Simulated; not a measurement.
A relaxed cell of TiWN2 is given with its symmetry left out. The cell was found from a structure generator's guess, not taken from experiment.

All numbers below come from DFT PBE, scalar-relativistic, plane waves, PAW. Cutoff 420 eV, Γ-centred mesh, Gaussian smearing, no spin polarisation.

```cif
data_structure
_symmetry_space_group_name_H-M 'P 1'
_symmetry_Int_Tables_number 1
_cell_length_a 2.8689
_cell_length_b 2.8689
_cell_length_c 5.6230
_cell_angle_alpha 90.000
_cell_angle_beta 90.000
_cell_angle_gamma 120.000
_cell_volume 40.08
loop_
_atom_site_label
_atom_site_type_symbol
_atom_site_fract_x
_atom_site_fract_y
_atom_site_fract_z
_atom_site_occupancy
Ti1 Ti 0.33333 0.66667 0.50000 1
W1 W 0.33333 0.66667 0.00000 1
N1 N 0.00000 0.00000 0.75823 1
N2 N 0.00000 0.00000 0.24177 1
```

The zero of energy is the elements' standard structures at the same level (N₂ as a molecule); no fitted shifts are applied.

Question: What space group does it have?

Answer: P-6m2 (No. 187), with Ti and W ordered on tungsten carbide sites. Conventional cell: a = 2.869 Å, c = 5.623 Å. Around Ti lie 6 N at 2.20 Å, 2 W at 2.81 Å and 6 Ti at 2.87 Å; around W lie 6 N at 2.14 Å, 2 Ti at 2.81 Å and 6 W at 2.87 Å; N is surrounded by 3 W at 2.14 Å and 3 Ti at 2.20 Å.

Question: What is its formation energy per atom?

Answer: −0.99 eV/atom. A negative formation energy is needed for stability but isn't enough: competing phases decide.

Question: Is it a metal?

Answer: Yes, bands cross the Fermi level on the 18×18×8 mesh.

Question: From what recipe could a structure generator have reached it?

Answer: One such recipe: close-packed anion layers stacked AA, next cell at A, with sites between them filled layer by layer (P-6m2, No. 187). Other recipes can lead to the same cell.

The last run used an 18×18×8 mesh (in the run's order of axes) for its 4-atom cell and Gaussian smearing of 0.10 eV. These runs have no spin–orbit coupling, which can matter for W. A later test with randomly moved atoms came back to the same energy, though modes that don't fit the test's cell weren't probed.

Wall times with 4 atoms in the input, where recorded: PBE single point, 7.1 s; PBE cell relaxation (2 runs), 25 to 85 s each. They ran on one thread of Intel Xeon at 2.7 GHz. Launch command: `dft run input.yaml --threads 1 --pin off --max-ram 2560MiB --backend cpu --events-out ev --progress --plain --runs-dir out`. Each time covers all that its run computed. The hosts were shared with other jobs. The program was a development build.
